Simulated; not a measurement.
# SnBi2Te4 and its competing phases

Computed with an electronic-structure code, DFT PBE, scalar-relativistic, plane waves, PAW. Settings: cutoff 420 eV, Γ-centred meshes spaced at most about 0.3 Å⁻¹ (2π included), Gaussian smearing. No spin polarisation.

Energies over the elements count from the elements' standard structures at the same level, with no fitted energy shifts. The references include grey tin.

Temperature and zero-point effects are left out. No dispersion correction is applied, so the spacing and binding between layers, chains or molecules are poorly described (SnBi2Te4 R-3m, SnBi4Te7 P-3m1). These runs have no spin–orbit coupling, which can matter for Bi and Te. The reference form of Te is held partly by dispersion forces, which this level lacks.

The competitors are the elements and 14 reference phases of this chemical system (from databases or known types, among them Bi2Te, Bi2Te3, Bi4Te3, Bi8Te9, BiTe, BiTe3, Sn3Bi, Sn3Te), relaxed at the same level; other known phases may be missing.

The candidate was reached from: a cell proposed by chemical analogy.

```xyz
7
Lattice="2.2353 1.2906 14.3924 -2.2353 1.2906 14.3924 0.0000 -2.5811 14.3924" Properties=species:S:1:pos:R:3 pbc="T T T"
Sn    0.0000    0.0000    0.0000
Bi    0.0000    0.0000   18.3294
Bi    0.0000    0.0000   24.8477
Te    0.0000    0.0000    5.6360
Te    0.0000    0.0000   37.5412
Te    0.0000    0.0000   30.6598
Te    0.0000    0.0000   12.5174
```

Problem. Is it stable, and against what?

Solution. Too close to call. Its formation energy is -0.255 eV/atom. The lowest competing mixture at this composition is this:

```csv
phase,space group,source,share of atoms,ΔE_f (eV/atom)
SnTe,Fm-3m (No. 225),Materials Project,0.1429,-0.288
SnBi4Te7,P-3m1 (No. 164),Materials Project,0.8571,-0.251
```

The mixture lies at -0.256 eV/atom, and the candidate lies level with it within the noise. The same end was reached from a Materials Project cell.
